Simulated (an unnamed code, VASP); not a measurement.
# MgH3N in VASP and in the unnamed code

```
H N Mg
1.0
     2.54520    4.40842    0.00000
    -2.54520    4.40842    0.00000
    -2.54520    1.46947    6.07193
H N Mg
9 3 3
Direct
  0.69760 0.01880 0.67880
  0.28360 0.01880 0.67880
  0.69760 0.60480 0.67880
  0.71640 0.98120 0.32120
  0.30240 0.98120 0.32120
  0.30240 0.39520 0.32120
  0.50000 0.50000 0.00000
  0.00000 0.50000 0.00000
  0.50000 0.00000 0.00000
  0.00000 0.00000 0.00000
  0.21110 0.57780 0.63330
  0.78890 0.42220 0.36670
  0.50000 0.00000 0.50000
  0.37600 0.24800 0.12800
  0.62400 0.75200 0.87200
```

The cell was built by a generator and needn't be a form met in nature.

Alike in both runs: task single point; functional r2SCAN; k mesh 6 × 6 × 6; no spin polarisation.

```csv
,VASP,unnamed code
version,VASP 6.6.1,unnamed code
potentials or method,"VASP PAW PBE potentials, release 64 (H, N, Mg)",PAW plane waves
plane-wave cutoff (eV),520,500
occupations,"fermi-dirac, width 0.1 eV",fermi-dirac
valence electrons in the cell,30,54
```

VASP gave:

```
pressure (GPa)                                  : 13.5
largest component of the traceless stress (GPa) : 21.28
rms of the force components (eV/Å)              : 1.330
```

Question: Which values does the unnamed code return?

Answer: Pressure (GPa): 13.4; largest component of the traceless stress (GPa): 21.13; rms of the force components (eV/Å): 1.315.

Atom by atom the forces differ by 0.016 eV/Å (rms over components). The two sets of potentials don't hold the same shells in valence. The unnamed code warned: «structure_snapped_to_symmetry».

Caveats: the PAW data sets were made with another functional, which shifts forces and pressure a little (VASP).
